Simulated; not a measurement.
Notes on CaIn$_{2}$Ge$_{2}$

```
CELL_PARAMETERS angstrom
4.17433 -0.05757 -0.00766
-2.13702 3.80134 0.11983
-0.01288 0.22512 7.47410
ATOMIC_POSITIONS crystal
In 0.38090 0.70525 0.60892
In 0.66475 0.34804 0.39090
Ca 0.89524 0.96086 0.04854
Ge 0.26162 0.65187 0.27630
Ge 0.67724 0.36609 0.79897
```

The numbers come from plane-wave PAW DFT: r2SCAN, no spin polarisation, 500 eV, 5×5×3 (shifted by 0, 0.5, 0 steps) k points, fermi-dirac occupations (width 0.1 eV). Nothing was relaxed.

(1) Is there a gap?

(2) Give the Bader charges.

(3) What do density and ELF say about some of the short contacts?

(4) What does the stress say?

Origin: a cell with some sites substituted, so it need not be a known compound. Caveats: the k mesh is coarse if the cell is a metal; atoms or cell far from equilibrium.

Answers

(1) It is a metal, with about 0.48 states/eV a cell as the mean within 0.25 eV of the Fermi level, mostly Ge p (51 %), In p (18 %) and In s (14 %).

(2) Bader charges in e: Ca +1.38, In +0.29 to +0.32, Ge -0.99. In the mean Ca gives up most and Ge takes most.

(3) In–Ge at 2.30 Å: least valence density 0.62 e/Å³ and ELF 0.49 there. Ca–Ge at 2.81 Å: least valence density 0.20 e/Å³ and ELF 0.14 there. In–In at 2.85 Å: least valence density 0.26 e/Å³ and ELF 0.36 there. These are pseudo-fields; inside the PAW spheres they differ from the all-electron ones.

(4) The pressure is 9.0 GPa (compression positive), so with the atoms held at these fractions the cell would first expand; the forces are large, so a full relaxation may end otherwise. The principal stresses 3.3, 7.5, 16.1 GPa differ, so its shape would change too.

Timing: the run behind this (5 atoms in its input) took 99 s of wall time on 2 threads (processor not recorded). The program was a development build.
